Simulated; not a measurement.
Computed with DFT PBE, scalar-relativistic, plane waves, PAW. Settings: cutoff 420 eV, Γ-centred meshes spaced at most about 0.3 Å⁻¹, and about 0.25 Å⁻¹ or finer for metals (2π included), Gaussian smearing. No spin polarisation.

Each guess is relaxed in cell and atoms at zero pressure, on a coarse mesh first where it starts far from rest and then on a converged one. The steps can't lower the symmetry of the start, but it can rise. Energies are static (0 K, no zero-point motion).

Two unrelaxed guesses for Zr3Al2N5:

A.

```
CELL_PARAMETERS angstrom
-1.67703 1.67703 11.85838
1.67703 -1.67703 11.85838
1.67703 1.67703 -11.85838
ATOMIC_POSITIONS crystal
Zr 0.00000 0.00000 0.00000
Zr 0.60000 0.60000 0.00000
Zr 0.40000 0.40000 0.00000
Al 0.20000 0.20000 0.00000
Al 0.80000 0.80000 0.00000
N 0.10000 0.10000 0.00000
N 0.70000 0.70000 0.00000
N 0.30000 0.30000 0.00000
N 0.90000 0.90000 0.00000
N 0.50000 0.50000 0.00000
```

B.

```
CELL_PARAMETERS angstrom
-1.67703 2.37168 8.38514
1.67703 -2.37168 8.38514
1.67703 2.37168 -8.38514
ATOMIC_POSITIONS crystal
Zr 0.40000 0.40000 0.00000
Zr 0.00000 0.00000 0.00000
Zr 0.60000 0.60000 0.00000
Al 0.20000 0.20000 0.00000
Al 0.80000 0.80000 0.00000
N 0.90000 0.40000 0.50000
N 0.50000 0.00000 0.50000
N 0.10000 0.60000 0.50000
N 0.70000 0.20000 0.50000
N 0.30000 0.80000 0.50000
```

Task: Do they relax into the same structure? If not, which is lower?

Result: No. A ends lower, by 15 meV/atom. A: I4/mmm at 13.3 Å³/atom → I4/mmm at 11.0 Å³/atom; B: Immm at 13.3 Å³/atom → Immm at 10.8 Å³/atom. Counting N atoms around Al and Zr (those within 1.25 times the shortest such distance or 1.15 times the sum of covalent radii, 1.27 where that leaves under three; a plus sign parts nearer from farther groups), the end of A has Zr 6, Al 2+4 and the end of B has Zr 6, Al 6. End of A. Conventional cell: a = 3.176 Å, c = 21.717 Å. Zr on a site of symmetry 4/mmm is surrounded by 4 N at 2.25 Å, 2 N at 2.44 Å and 12 Zr at 3.18 Å; around Al lie 2 N at 1.92–2.01 Å, 4 N at 2.25 Å, 4 Al at 2.97 Å and 4 Zr at 3.15 Å; around N on a site of symmetry 4mm lie 1 Al at 2.01 Å, 4 Zr at 2.25 Å and 1 Zr at 2.44 Å; 3 more sites not described. End of B. Conventional cell: a = 3.079 Å, b = 4.474 Å, c = 15.747 Å. Zr on a site of symmetry mm2 is surrounded by 6 N at 2.22–2.30 Å, 5 Al at 3.05–3.17 Å and 7 Zr at 3.08–3.19 Å; Al is surrounded by 4 N at 2.04–2.10 Å, 2 N at 2.24 Å, 6 Zr at 3.05–3.23 Å and 6 Al at 3.06–3.08 Å; N on a site of symmetry mm2 has 2 Al at 2.10 Å and 4 Zr at 2.25–2.37 Å; 3 more sites not described.

Ends held by symmetry can be saddle points. For metals, differences of a few meV/atom aren't resolved.
